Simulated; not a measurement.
Trial structure of Y₃SiO, not yet relaxed:

```
Y Si O
1.0
     5.19691    0.00000    0.00000
    -2.59846    4.50066    0.00000
     0.00000    0.00000    4.01176
Y Si O
3 1 1
Direct
  0.50000 0.00000 0.50000
  0.00000 0.50000 0.50000
  0.50000 0.50000 0.50000
  0.00000 0.00000 0.50000
  0.00000 0.00000 0.00000
```

These are results of DFT PBE, scalar-relativistic, plane waves, PAW, not measurements. Cutoff 420 eV; k points 6×6×4 on the computed 5-atom cell (Γ-centred); Gaussian smearing, width 0.10 eV; no spin polarisation.

The zero of energy is the elements' standard structures at the same level (O₂ as a molecule); no fitted shifts are applied.

Question: What does a single point on this coarse mesh give?

Answer: The pressure is 35.5 GPa (the mean over three directions, positive in compression), the largest force is 0.00 eV/Å (symmetry fixes the atoms), and the energy is +1.18 eV/atom against the elements. The shortest distance is 2.01 Å.

Question: How much does it gain on relaxing, and where does it end?

Answer: Relaxing gains about 1.3 eV/atom (the start's value is from the coarse mesh, so the gain is rough) in 16 ionic steps and ends at −0.07 eV/atom on the finer mesh. The symmetry stays P6/mmm (No. 191). The volume per atom grows by 35.6 %, from 18.8 to 25.4 Å³. The shortest distance goes from 2.01 Å (Si–O) to 1.78 Å (Si–O). The ratio c/a of the conventional cell changes by a factor of 0.72. Conventional cell: a = 6.416 Å, c = 3.568 Å. Y is surrounded by 2 Si at 3.21 Å, 4 Y at 3.21 Å, 2 Y at 3.57 Å and 4 O at 3.67 Å; Si has 2 O at 1.78 Å and 6 Y at 3.21 Å; O is surrounded by 2 Si at 1.78 Å, 2 O at 3.57 Å and 12 Y at 3.67 Å.

The last run used a 6×6×10 mesh (in the run's order of axes) for its 5-atom cell and Gaussian smearing of 0.10 eV. The relaxation can't lower the symmetry of the start. A structure relaxed within its symmetry needn't be a true minimum. Another cell of Y3SiO relaxed alike, in Pm-3m, lies 1.27 eV/atom lower, so this cell isn't the stable form at this level.

Wall times with 5 atoms in the input, where recorded: PBE single point (3 runs), 4.2 to 13 s each; PBE cell relaxation (4 runs), 4.6 to 33 s each. They ran on one thread of Intel Xeon Platinum 8488C (Sapphire Rapids). Launch command: `dft run input.yaml --threads 1 --pin off --max-ram 2560MiB --backend cpu --events-out ev --progress --plain --runs-dir out`. The times give a sense of scale, and aren't a controlled comparison. The hosts were shared with other jobs. The program was a development build.
